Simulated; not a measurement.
Computed with DFT PBE, scalar-relativistic, plane waves, PAW. All cells share a 420 eV cutoff and Γ-centred k meshes spaced at most about 0.3 Å⁻¹ (about 0.25 or finer for metals, 2π included). No spin polarisation.

Temperature and zero-point effects are left out.

Two relaxed structures of Al2W3:

A.

```
Al W
1.0
    -1.65404    1.65404    7.11198
     1.65404   -1.65404    7.11198
     1.65404    1.65404   -7.11198
Al W
2 3
Direct
  0.40329 0.40329 0.00000
  0.59671 0.59671 0.00000
  0.20338 0.20338 0.00000
  0.79662 0.79662 0.00000
  0.00000 0.00000 0.00000
```

B.

```
Al W
1.0
     2.23084    1.28798    4.56126
    -2.23084    1.28798    4.56126
     0.00000   -2.57595    4.56126
Al W
2 3
Direct
  0.60287 0.60287 0.60287
  0.39713 0.39713 0.39713
  0.19102 0.19102 0.19102
  0.80898 0.80898 0.80898
  0.00000 0.00000 0.00000
```

**Question.** Which would you expect to be lower, and how large is the difference?

**Answer.** B is lower, by 70 meV/atom. A has space group I4/mmm (No. 139), 15.6 Å³/atom and no gap on its mesh; B has Al and W ordered on bcc sites, space group R-3m (No. 166), 15.7 Å³/atom and no gap. Counting all near atoms (those within 1.25 times the shortest distance at each site; a plus sign parts nearer from farther groups), A has Al 10+4, W 10+4 and B has Al 8+6, W 8+6. Even the lower one lies +0.03 eV/atom against the reference forms of the elements (uncorrected), so neither is stable at this level. In A, Al has 9 W at 2.71–2.84 Å, 1 Al at 2.75 Å and 4 Al at 3.31 Å; W on a site of symmetry 4mm has 4 W at 2.69 Å, 5 Al at 2.79–2.84 Å, 1 W at 2.89 Å and 4 W at 3.31 Å; W on a site of symmetry 4/mmm has 8 Al at 2.71 Å, 2 W at 2.89 Å and 4 W at 3.31 Å. In B, around Al lie 7 W at 2.72–2.82 Å, 1 Al at 2.82 Å, 3 W at 3.11 Å and 3 Al at 3.11 Å; W on a site of symmetry 3m is surrounded by 4 W at 2.61–2.66 Å, 4 Al at 2.79–2.82 Å, 3 Al at 3.11 Å and 3 W at 3.23 Å; W on a site of symmetry -3m is surrounded by 2 W at 2.61 Å, 6 Al at 2.72 Å and 6 W at 3.23 Å. Both come from invented guesses. The lowest form computed isn't among them: it has Al and W ordered on bcc sites, space group I4/mmm (No. 139), 15.7 Å³/atom and lies 36 meV/atom below the best shown.

Spin–orbit coupling, which can matter for W, is left out. Cells relaxed within their symmetry can be saddle points. Some types were kept out of the candidates beforehand, so the set may lack a known form.
